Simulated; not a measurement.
A plane-wave DFT run (scalar-relativistic PAW potentials unless the input names others): input and command.

```yaml
crystal:
  lattice:
    - [3.1339852579, 0.0, 0.0]
    - [-1.566992629, 2.7141108484, 0.0]
    - [0.0, 0.0, 41.9288214784]
  atoms:
    - { symbol: Zr, position: [0.0, 0.0, 0.441212541] }
    - { symbol: O, position: [0.3333333333, 0.6666666667, 0.4689654009] }
    - { symbol: O, position: [0.3333333333, 0.6666666667, 0.413385298] }
    - { symbol: Zr, position: [0.0, 0.0, 0.558787459] }
    - { symbol: O, position: [0.6666666667, 0.3333333333, 0.586614702] }
    - { symbol: O, position: [0.6666666667, 0.3333333333, 0.5310345991] }
  periodic: [true, true, false]
basis:
  ecutwfc: 420
  ecutrho_ratio: 4
kpoints:
  mp_grid: { grid: [12, 12, 1] }
hamiltonian:
  xc: pbe
  dispersion: d3bj
  hubbard: { sites: [{ species: Zr, l: d, u_eff: 2.0 }], double_counting: amf }
scf:
  occupations: { method: gaussian, width: 0.02 }
output:
  forces: true
  eigenvalues: true
  stress: true
```

```bash
dft run input.yaml --threads 1 --pin off --max-ram 2560MiB --backend cpu --events-out ev --progress --plain --runs-dir out
```

Abridged log:
```
Basis set: ecut = 420 eV, 6909 PW (Γ), exchange–correlation on 48×48×576 points (8 copies of the dense FFT grid, shifted against one another)
Bands: 30, of which v1, the nominal top of the filled ones, is band 24 counted from 1 (23 counted from 0)
Symmetry: 12 space group operations
k-points: 19 of 144
SCF iter   1: F=—  HF=-10652.505829 eV  |F-HF|=—  |Δ(HF+E_count)|=         —  Δρ=8.66e-2  dr2=3.17e1  ethr=3.10e-3  ⟨swp⟩=10.9  Hψ=3926  notcnv=0
SCF iter   2: F=—  HF=-10648.468009 eV  |F-HF|=—  |Δ(HF+E_count)|=    4.04e0  Δρ=8.95e-2  dr2=2.96e1  ethr=3.10e-3  ⟨swp⟩=5.6  Hψ=2083  notcnv=0  defer=33
SCF iter   3: F=—  HF=-10644.883229 eV  |F-HF|=—  |Δ(HF+E_count)|=    3.58e0  Δρ=2.00e-2  dr2=1.73e0  ethr=3.10e-3  ⟨swp⟩=5.3  Hψ=1957  notcnv=0  defer=26
SCF iter   4: F=—  HF=-10644.669529 eV  |F-HF|=—  |Δ(HF+E_count)|=   2.14e-1  Δρ=9.95e-3  dr2=6.85e-1  ethr=3.10e-3  ⟨swp⟩=3.9  Hψ=1461  notcnv=0  defer=36
SCF iter   5: F=—  HF=-10644.591059 eV  |F-HF|=—  |Δ(HF+E_count)|=   7.85e-2  Δρ=9.54e-3  dr2=5.98e-1  ethr=1.43e-3  ⟨swp⟩=4.1  Hψ=1086  notcnv=0  defer=36
SCF iter   6: F=—  HF=-10644.521469 eV  |F-HF|=—  |Δ(HF+E_count)|=   6.96e-2  Δρ=4.61e-3  dr2=1.25e-1  ethr=1.25e-3  ⟨swp⟩=2.7  Hψ=853  notcnv=0  defer=35
SCF iter   7: F=—  HF=-10644.504074 eV  |F-HF|=—  |Δ(HF+E_count)|=   1.74e-2  Δρ=1.32e-3  dr2=8.76e-3  ethr=2.60e-4  ⟨swp⟩=3.5  Hψ=1326  notcnv=0  defer=35
SCF iter   8: F=—  HF=-10644.502041 eV  |F-HF|=—  |Δ(HF+E_count)|=   2.03e-3  Δρ=1.69e-4  dr2=2.77e-4  ethr=1.83e-5  ⟨swp⟩=4.0  Hψ=1437  notcnv=0  defer=35
SCF iter   9: F=—  HF=-10644.502035 eV  |F-HF|=—  |Δ(HF+E_count)|=   5.97e-6  Δρ=1.21e-4  dr2=9.76e-5  ethr=5.78e-7  ⟨swp⟩=3.5  Hψ=1253  notcnv=0  defer=35
SCF iter  10: F=—  HF=-10644.502017 eV  |F-HF|=—  |Δ(HF+E_count)|=   1.81e-5  Δρ=4.74e-5  dr2=8.92e-6  ethr=2.03e-7  ⟨swp⟩=3.2  Hψ=1105  notcnv=0  defer=35
SCF iter  11: F=—  HF=-10644.502015 eV  |F-HF|=—  |Δ(HF+E_count)|=   1.42e-6  Δρ=6.25e-6  dr2=1.48e-7  ethr=1.86e-8  ⟨swp⟩=3.2  Hψ=1202  notcnv=0  defer=35
SCF iter  12: F=-10644.502016 eV  HF=-10644.502016 eV  |F-HF|=5.54e-8  |Δ(HF+E_count)|=   2.92e-7  Δρ=1.70e-6  dr2=5.28e-9  ethr=2.08e-10  ⟨swp⟩=20.1  Hψ=4172  notcnv=0
SCF 1 converged in 12 iterations: F = -10644.502016 eV  dr2 = 5.28e-9
SCF converged after 12 iterations
Free energy (F): -10644.502016 eV
Harris-Foulkes:  -10644.502016 eV  (|F-HF|=5.54e-8)
Internal energy: -10644.502016 eV  (E = F + TS)
E sigma→0 (E₀):  -10644.502016 eV
Fermi energy:    -7.158713 eV
  E_disp       = -0.990148  (pairwise vdW)
DFT+U double counting: amf (around mean field; hamiltonian.hubbard.double_counting)
--- Forces (eV/Å), atoms counted from 1 ---
  atom   1  Zr     0.00000000     0.00000000     0.00112304
  atom   2  O      0.00000000     0.00000000    -0.02128301
  atom   3  O      0.00000000     0.00000000     0.02143922
  atom   4  Zr     0.00000000     0.00000000    -0.00112304
  atom   5  O      0.00000000     0.00000000    -0.02143922
  atom   6  O      0.00000000     0.00000000     0.02128301
--- 2D stress c σ (N/m, compression-positive) ---
       -0.113703       0.000000       0.000000
        0.000000      -0.113703       0.000000
        0.000000       0.000000       0.000000
  P = ½ c Tr σ = -0.1137 N/m
  the weakly bound empty levels are not read free of the cell's end (hubbard_term)
Occupation matrices written to <dir>
```

Apart from outputs, empty bands and the relaxation, which only the reference makes, the input differs from a reference run on usual settings in hamiltonian.hubbard: not typed → {"sites": [{"species": "Zr", "l": "d", "u_eff": 2.0}], "double_counting": "amf"}; basis.ecutrho_ratio: not typed → 4. The reference, at the same geometry, ended its own course with largest force 0.005 eV/Å, gap on the mesh 1.51 eV. This run converged in 12 SCF iterations with an energy at zero smearing 8.11 meV/atom below the reference's (the Hamiltonian itself differs), largest force 0.021 eV/Å, gap on the mesh 1.55 eV.

The run took 21 s on 1 thread of Intel(R) Xeon(R) Platinum 8259CL CPU @ 2.50GHz (Skylake/Cascade Lake) (shared host), peak memory 0.77 GiB.